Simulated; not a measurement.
The cell is BiTeBr as a Janus 2H monolayer; cell and atoms were relaxed with r2SCAN. The sheet's in-plane cell has a = 4.201 Å, b = 4.201 Å (γ = 120.0°), and its outermost atoms lie 3.84 Å apart along the normal. Bi is surrounded by 3 Te at 3.04 Å and 3 Br at 3.14 Å; Te is surrounded by 3 Bi at 3.04 Å; Br is surrounded by 3 Bi at 3.14 Å.

```cif
data_structure
_symmetry_space_group_name_H-M 'P 1'
_symmetry_Int_Tables_number 1
_cell_length_a 4.2005
_cell_length_b 4.2005
_cell_length_c 31.0287
_cell_angle_alpha 90.000
_cell_angle_beta 90.000
_cell_angle_gamma 120.000
_cell_volume 474.14
loop_
_atom_site_label
_atom_site_type_symbol
_atom_site_fract_x
_atom_site_fract_y
_atom_site_fract_z
_atom_site_occupancy
Bi1 Bi 0.33333 0.66667 0.29179 1
Te1 Te 0.66667 0.33333 0.35102 1
Br1 Br 0.66667 0.33333 0.22735 1
```
Periodic in the plane only; c spans the vacuum.

The questions ask for values computed with an electronic-structure code on this geometry. Spin-unpolarised throughout. Whether this structure exists isn't addressed.

Given (12×12×1 mesh): With PBE the valence top lies at Γ and the conduction bottom at K, 1.85 eV higher; the smallest vertical gap, at Γ–M (0.33 of the way from Γ), is 2.28 eV.

Question: How does the gap change from PBE to r2SCAN (12×12×1)?

Answer: r2SCAN gives an indirect gap of 2.09 eV, from Γ to K; the least direct gap is 2.50 eV at Γ–M (0.33 of the way from Γ). The gap differs by +0.24 eV from PBE's.

Question: Estimate the gap with HSE06 on 6×6×1.

Answer: The HSE06 gap is indirect, 2.42 eV (Γ to K), below the direct gap of 2.84 eV at Γ–M (0.33 of the way from Γ). The gap differs by +0.57 eV from PBE's.

Question: Order these levels by the gap that they give, smallest first.
A. r2SCAN
B. LC-ωPBE
C. r2SCANh
D. LDA
E. PBE0
F. PBE
G. HSE06

Answer: D (1.77 eV), F (1.85 eV), A (2.09 eV), G (2.42 eV), C (2.54 eV), E (3.08 eV), B (6.52 eV).

Question: Roughly how does the cost of the r2SCANh run (6×6×1) compare with r2SCAN's (12×12×1)?

Answer: About 19 times as much (24 core-minutes against 80 core-seconds, on 4 threads of Arm Neoverse V2, on a shared host).

Spin-orbit coupling is left out; in compounds of Pb, Bi, Tl or Hg it can lower a gap by up to about 1 eV, split its edges or invert the bands.

The meshes of the hybrids are coarse, so their gaps aren't converged to the digits shown.

For some runs the program warns that the potential is rough where the density is thin, which bears on empty states near the vacuum.
